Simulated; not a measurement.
Computed with DFT PBE, scalar-relativistic, plane waves, PAW. Settings: cutoff 420 eV, Γ-centred meshes spaced at most about 0.3 Å⁻¹, and about 0.25 Å⁻¹ or finer for metals (2π included), Gaussian smearing. No spin polarisation.

All energies are static (0 K, no zero-point motion).

Two relaxed structures of Sc₂TiN₃:

A.

```yaml
crystal:
  lattice:
    - [-1.55520, 2.20799, 4.68602]
    - [1.55520, -2.20799, 4.68602]
    - [1.55520, 2.20799, -4.68602]
  atoms:
    - { symbol: Sc, position: [0.66667, 0.66667, 0.00000] }
    - { symbol: Sc, position: [0.33333, 0.33333, 0.00000] }
    - { symbol: Ti, position: [0.00000, 0.00000, 0.00000] }
    - { symbol: N, position: [0.84135, 0.34135, 0.50000] }
    - { symbol: N, position: [0.15865, 0.65865, 0.50000] }
    - { symbol: N, position: [0.50000, 0.00000, 0.50000] }
```

B.

```yaml
crystal:
  lattice:
    - [3.11360, 0.00000, 0.00000]
    - [-1.55680, 2.69646, 0.00000]
    - [0.00000, 0.00000, 7.67065]
  atoms:
    - { symbol: Sc, position: [0.33333, 0.66667, 0.66986] }
    - { symbol: Sc, position: [0.66667, 0.33333, 0.33014] }
    - { symbol: Ti, position: [0.00000, 0.00000, 0.00000] }
    - { symbol: N, position: [0.66667, 0.33333, 0.84467] }
    - { symbol: N, position: [0.33333, 0.66667, 0.15533] }
    - { symbol: N, position: [0.00000, 0.00000, 0.50000] }
```

Question: Which placement of the atoms is lower in energy, and by how much?

Answer: B is lower, by 8 meV/atom. The two share one framework of sites and differ in which element sits where. A has Sc and Ti ordered on rock salt sites, space group Immm (No. 71), 10.7 Å³/atom and no gap on its mesh; B has Sc and Ti ordered on rock salt sites, space group P-3m1 (No. 164), 10.7 Å³/atom and no gap. Counting N atoms around Sc and Ti (those within 1.25 times the shortest such distance or 1.15 times the sum of covalent radii, 1.27 where that leaves under three), A and B both have Sc 6, Ti 6. In A, Sc is surrounded by 6 N at 2.20–2.26 Å, 7 Sc at 3.11–3.12 Å and 5 Ti at 3.12 Å; Ti has 6 N at 2.15–2.21 Å, 2 Ti at 3.11 Å and 10 Sc at 3.12 Å; N on a site of symmetry mm2 has 2 Ti at 2.15 Å and 4 Sc at 2.21–2.26 Å; 1 more site not described. In B, around Sc lie 6 N at 2.22–2.24 Å, 3 Ti at 3.11 Å and 9 Sc at 3.11–3.17 Å; Ti is surrounded by 6 N at 2.16 Å, 6 Sc at 3.11 Å and 6 Ti at 3.11 Å; around N on a site of symmetry 3m lie 3 Ti at 2.16 Å and 3 Sc at 2.24 Å; 1 more site not described. Both come from invented guesses.

For metals, differences of a few meV/atom aren't resolved. A magnetic state wasn't ruled out in cells without spin, among them Immm, P-3m1. Cells relaxed within their symmetry can be saddle points.
